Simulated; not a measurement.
**Forms of BeTe3: one energy to predict**

Computed with an electronic-structure code, DFT PBE, scalar-relativistic, plane waves, PAW. All cells share a 420 eV cutoff and Γ-centred k meshes spaced at most about 0.3 Å⁻¹ (about 0.25 or finer for metals, 2π included). No spin polarisation.

All energies are static (0 K, no zero-point motion). Rows are sorted by volume; energies count from the lowest form computed. Coordination counts Te atoms around Be (those within 1.25 times the shortest such distance or 1.15 times the sum of covalent radii; a plus sign parts nearer from farther groups; the shortest distance is added where it is long for a bond). The table shows 6 of 7 forms computed.

| row | form | source | atoms | coordination | V (Å³/atom) | gap on mesh (eV) | ΔE (meV/atom) |
| --- | --- | --- | --- | --- | --- | --- | --- |
| 1 | BiF3 (D0_3) type, Fm-3m | invented | 4 | Be 8+6 from 3.2 Å | 24.6 | 0 | ? |
| 2 | Cu3Au (L1_2) type, Pm-3m | invented | 4 | Be 12 from 3.3 Å | 25.3 | 0 | 619 |
| 3 | P-6m2 | invented | 4 | Be 6 | 25.4 | 0 | 0 |
| 4 | A15 type, Pm-3n | invented | 8 | Be 12 from 3.3 Å | 25.5 | 0 | 649 |
| 5 | P6_3/mmc | invented | 8 | Be 6 | 27.5 | 0 | 45 |
| 6 | P6/mmm | invented | 4 | Be 2 | 28.7 | 0 | 311 |

The cell of row 1:

Space group Fm-3m (No. 225). a = 7.333 Å, b = 7.333 Å, c = 7.333 Å, α = 90.00°, β = 90.00°, γ = 90.00°
| atom | site | symmetry | x | y | z |
| --- | --- | --- | --- | --- | --- |
| Be | 4a | m-3m | 0.0000 | 0.0000 | 0.0000 |
| Te | 8c | -43m | 0.2500 | 0.7500 | 0.7500 |
| Te | 4b | m-3m | 0.5000 | 0.0000 | 0.0000 |

**Question.** Estimate the missing energy, and say where the row ranks.

**Answer.** 0.52 eV/atom, which puts it above row 6 and below row 2. Counting Te atoms around Be, row 1 has Be 8+6 from 3.2 Å and the lowest form (row 3) has Be 6. The lowest form (row 3) holds Te–Te pairs (shortest 2.98 Å); in row 1 the shortest Te–Te distance is 3.18 Å, near bonding range too.

An observed structure of this formula, if there is one, may be missing.

Weakly bound directions are ill-defined at this level, which has no dispersion term (P-6m2, P6/mmm), and this can change margins and order among such cells. Spin–orbit coupling, which can matter for Te, is left out. Cells relaxed within their symmetry can be saddle points. Some candidate types were left out of the draw beforehand, so a known form may be missing.

The penalty for row 1 most likely comes from the poor fit of beryllium in its site. Be is small and bonds through compact 2s and 2p orbitals, so it gains little from many tellurium neighbours at 3.2 Å or beyond, far outside a normal Be–Te bond. The three forms with such oversized cages are the highest in the table, above even the two-coordinate row 6, while both six-coordinate forms lie lowest. Density does not explain this order: row 1 is the most compact, and rows 2 to 4 have nearly equal volumes but very different energies. Te–Te contacts in row 1 may recover part of the loss, but they are longer than the already stretched ones in row 3.

The absence of a gap in every listed form suggests that none achieves the closed-shell electron count of Be²⁺ with a discrete Te₃²⁻ chain. Nor does the lowest position imply a stable compound, since separation into tetrahedrally bonded BeTe and elemental tellurium is the natural competitor and is not evaluated.
